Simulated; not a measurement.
**Structure optimisation: ytterbium, hcp**

All numbers below come from an electronic-structure code, DFT, BLYP, plane waves (420 eV) with PAW, scalar-relativistic. The PAW files were generated under PBE, with cores re-solved for the functional.

k-point mesh 9×9×5, Fermi-Dirac smearing 0.1 eV, no spin polarisation. Cell and atoms relax.

Starting structure:

```cif
data_structure
_symmetry_space_group_name_H-M 'P 1'
_symmetry_Int_Tables_number 1
_cell_length_a 3.8793
_cell_length_b 3.8793
_cell_length_c 6.3349
_cell_angle_alpha 90.000
_cell_angle_beta 90.000
_cell_angle_gamma 120.000
_cell_volume 82.56
loop_
_atom_site_label
_atom_site_type_symbol
_atom_site_fract_x
_atom_site_fract_y
_atom_site_fract_z
_atom_site_occupancy
Yb1 Yb 0.33333 0.66667 0.25000 1
Yb2 Yb 0.66667 0.33333 0.75000 1
```

Q: The pressure at the start is -1.3 GPa. By how much does the volume change?

A: From 41.28 to 37.29 Å³ per atom, -9.7 %. The final cell has a = 3.747 Å, c = 6.135 Å (c/a = 1.638).

Q: How much energy does the relaxation gain?

A: 18.7 meV per atom.

The BLYP relaxation behind this (2 atoms in its input) took 11 s of wall time on 2 threads of Arm Neoverse V2. The host was shared with other jobs. The program was a development build.
